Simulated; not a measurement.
Bi₂O₃ built on the A-La2O3 prototype was relaxed with 4 functionals, cell and atoms free, the symmetry of the start kept (meshes: PBE 12×12×4, r2SCAN 12×12×4, PBEsol 12×12×4, LDA 12×12×4). No spin polarisation. The prototype was imposed, so other structures may be more stable.

The r2SCAN result:
```
Bi O
1.0
     3.86102    0.00000    0.00000
    -1.93051    3.34374    0.00000
     0.00000    0.00000    5.93390
Bi O
2 3
Direct
  0.33333 0.66667 0.24434
  0.66667 0.33333 0.75566
  0.00000 0.00000 0.00000
  0.33333 0.66667 0.63109
  0.66667 0.33333 0.36891
```

The symmetry is P-3m1 (No. 164, trigonal); a = 3.861 Å, c = 5.934 Å in the conventional setting, 15.32 Å³ an atom. Bi has 7 O at 2.29–2.66 Å; O has 6 Bi at 2.66 Å; O has 4 Bi at 2.29–2.35 Å.

(1) Order the functionals by the relaxed volume, smallest first.
A. r2SCAN
B. PBE
C. PBEsol
D. LDA

(2) What lattice does PBEsol give?

(3) What lattice does LDA give?

(4) Held at the r2SCAN cell, what mean stress do LDA and PBE find, and does its sign point to their own minimum?

## Answers

(1) D (14.75 Å³/atom), C (15.16 Å³/atom), A (15.32 Å³/atom), B (15.80 Å³/atom).

(2) a = 3.847 Å, c = 5.912 Å; the volume differs by -1.1 % from r2SCAN's. Bi is surrounded by 7 O at 2.30–2.64 Å; O is surrounded by 6 Bi at 2.64 Å; O is surrounded by 4 Bi at 2.30–2.34 Å.

(3) a = 3.817 Å, c = 5.845 Å; the volume differs by -3.7 % from r2SCAN's. Around Bi lie 7 O at 2.28–2.62 Å; around O lie 6 Bi at 2.62 Å; around O lie 4 Bi at 2.28–2.32 Å.

(4) Yes. LDA -4.79 GPa, and its relaxed volume is -3.7 % from r2SCAN's; PBE +4.08 GPa, and its relaxed volume is +3.1 % from r2SCAN's. Compression counts positive, so a positive stress asks for a larger cell.

Wall time of the runs with 5 atoms in the input: LDA single point, 3.4 s; PBE band structure, 4.2 s; LDA relaxation, 20 s; PBEsol relaxation, 21 s; PBE relaxation, 29 s; r2SCAN relaxation, 37 s. They ran on 2 threads of AMD EPYC 7R13 (Zen 3). Launch command: `dft run input.yaml --threads 2 --pin off --max-ram 20275MiB --backend cpu --events-out ev --progress --plain --runs-dir out`. This isn't a like-for-like benchmark. The hosts were shared with other jobs. The program was a development build.
